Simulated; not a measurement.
## Structure search for GaBi₂O₃

These are results of DFT PBE, scalar-relativistic, plane waves, PAW, not measurements. All cells share a 420 eV cutoff and Γ-centred k meshes spaced at most about 0.3 Å⁻¹ (about 0.25 or finer for metals, 2π included). No spin polarisation.

The zero of energy is the elements' standard structures at the same level (O₂ as a molecule); no fitted shifts are applied.

Temperature and zero-point effects are left out. The comparison covers the computed candidates alone. The k mesh leaves some 4 meV/atom of noise in the energy of each metallic cell. Weakly bound directions are ill-defined at this level, which has no dispersion term (Immm at 18.1 Å³/atom, Immm at 16.7 Å³/atom), and this can change margins and order among such cells. Spin–orbit coupling, which can matter for Bi, is left out. In P-4m2, P4mm, Immm at 18.1 Å³/atom, P-3m1, Immm at 16.7 Å³/atom an odd number of electrons in the primitive cell allows no gap without spin; a larger cell or a magnetic state could open one.

Invented guesses were relaxed alike, and ends that match in structure were merged. ΔE counts from the first row. Coordination counts O atoms around Bi and Ga (those within 1.25 times the shortest such distance or 1.15 times the sum of covalent radii, 1.27 where that leaves under three; a plus sign parts nearer from farther groups; the shortest distance is added where it exceeds 1.18 times the sum of covalent radii; a slash parts the counts of unlike sites). The ends were matched against large subsets of the Crystallography Open Database and the Materials Project, so a missing match doesn't prove that a structure is unreported.

| # | reached from | type and space group | atoms | Å³/atom | coordination | ΔE (meV/atom) | gap on mesh (eV) | in databases |
| --- | --- | --- | --- | --- | --- | --- | --- | --- |
| 1 | random cell | P-4m2 (No. 115) | 6 | 18.5 | Ga 4, Bi 1 | 0 | 0.00 | no match |
| 2 | a cell proposed by chemical analogy | P4mm (No. 99) | 6 | 18.5 | Ga 4, Bi 1/4+4 | 18 | 0.00 | no match |
| 3 | Ce3SbAs2 type (Immm) | Immm (No. 71) | 6 | 18.1 | Ga 2, Bi 4 | 104 | 0.00 | no match |
| 4 | Li3SmSb2 type (P-3m1) | P-3m1 (No. 164) | 6 | 17.6 | Ga 6 from 2.8 Å, Bi 6 | 193 | 0.00 | no match |
| 5 | a cell proposed by chemical analogy | Immm (No. 71) | 6 | 16.7 | Ga 2, Bi 1+4 | 202 | 0.00 | no match |

The lowest: Space group P-4m2 (No. 115), tetragonal, a = 3.182 Å, c = 10.978 Å. Ga has 4 O at 1.90 Å; Bi is surrounded by 1 O at 2.08 Å; around O on a site of symmetry 2mm lie 2 Ga at 1.90 Å; around O on a site of symmetry -4m2 lie 2 Bi at 2.08 Å. Its energy over the elements is −0.90 eV/atom. Whether it is stable depends on the other phases of the system, which aren't compared here. An observed structure of this formula, if there is one, may be missing.

```xyz
6
Lattice="3.1817 0.0000 0.0000 0.0000 3.1817 0.0000 0.0000 0.0000 10.9778" Properties=species:S:1:pos:R:3 pbc="T T T"
Ga    0.0000    0.0000    0.0000
Bi    0.0000    0.0000    7.5716
Bi    0.0000    0.0000    3.4062
O     0.0000    1.5909    9.9306
O     1.5909    0.0000    1.0472
O     0.0000    0.0000    5.4889
```

The second: Space group P4mm (No. 99), tetragonal, a = 3.663 Å, c = 8.272 Å. Around Ga lie 4 O at 1.97 Å; Bi on its first site has 1 O at 2.24 Å; Bi on its second site has 4 O at 2.35 Å and 4 O at 2.72 Å; O on a site of symmetry 4mm has 1 Bi at 2.24 Å and 4 Bi at 2.72 Å; 1 more site not described. Counting O atoms around Bi and Ga, the first has Ga 4, Bi 1 and the second has Ga 4, Bi 1/4+4. Cells relaxed within their symmetry can be saddle points. Some structure types and database cells were kept out of the candidates from the start, so a known form may be missing.
